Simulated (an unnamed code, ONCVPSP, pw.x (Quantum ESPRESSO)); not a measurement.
# From atom to crystal: ONCV potential for C

| Quantity | Value |
| --- | --- |
| Element | C |
| Generator | ONCVPSP 4.0.1 |
| Type | optimised norm-conserving Vanderbilt (ONCV) |
| Functional | PBEsol |
| Relativity | scalar-relativistic |
| Frozen core | [He] |
| Valence charge | 4 |
| Reference configuration | 2s2 2p1.5 (charge +0.5) |
| Partial waves | 2s: rc 1.00 bohr, ncon 4, nbas 8, qcut 8.5 1/bohr, 2 projectors, debl 2.9 Ha; 2p: rc 3.10 bohr, ncon 5, nbas 8, qcut 3.8 1/bohr, 2 projectors, debl 2.4 Ha |
| Local potential | polynomial inside 0.75 bohr (lpopt 5, dvloc0 0 Ha) |
| Core correction | Teter function, fcfact 5.25, rcfact 1.65 |

Atomic tests: cutoffs needed: 22 Ha and 28 Ha (the cutoffs (Ha) at which the residual kinetic energy of the hardest occupied pseudo-wave falls to 1 and 0.1 mHa per electron); ghost test: no bound ghost flagged; GHOST(+) flagged for p at 44.7 eV; largest excitation error: +1031 meV (all-electron minus pseudo) for 2s2 2p0, out of 4 test configurations.

Crystal test: fcc C in pw.x 7.5, no spin, 18³ k-points, Fermi–Dirac smearing 0.01 Ry, cutoffs 65/260 Ry. The reference is all-electron LAPW (unnamed code) with the same functional, mesh and smearing; V0 and B0 come from Birch–Murnaghan fits to the pressures at five volumes. Errors are pseudo minus all-electron; Δ is the rms difference of the E(V) curves that follow from these fits, minima aligned, over ±6 % about the mean V0. Mesh and smearing are coarse, so the numbers serve the comparison and aren't converged zero-temperature values; the lattice is a test structure that the element need not adopt.

All-electron: a0 = 3.037 Å (V0 = 7.00 Å³/atom), B0 = 172.8 GPa.

Task: How far does the potential miss the all-electron equation of state?

Result: mean pressure error (GPa): -58.18. The pressure does not cross zero within the volumes sampled, so no fit is given. The largest radius (3.10 bohr) exceeds half the bond length (2.04 bohr), so the spheres overlap, which is one possible source of error among others. This is a poor potential for the solid. The generator flags a localised state at positive energy (p at 45 eV). The pseudo pressure rises with volume over the whole range, a mechanical instability.

```
V (Å³/atom)  P all-electron (GPa)  P pseudo (GPa)
      6.796                  5.38          -70.50
      6.975                  0.61          -65.10
      7.154                 -3.62          -60.56
      7.333                 -7.38          -56.80
      7.512                -10.73          -53.70
```

Task: At the middle volume, how do free energy and pressure move when the wave cutoff is lowered (ecutrho kept at four times it)?

Result:

| cutoff (Ry) | shift of F (meV/atom) | shift of P (GPa) |
| --- | --- | --- |
| 29 | +639.5 | -29.10 |
| 39 | +104.3 | -9.23 |
| 52 | +14.0 | -0.77 |

The run at the middle volume (195 k-points, 6 iterations) took about 5.7 s on one core of a shared host (Intel(R) Xeon(R) 6975P-C, 192 threads, 378 GiB, load 68).
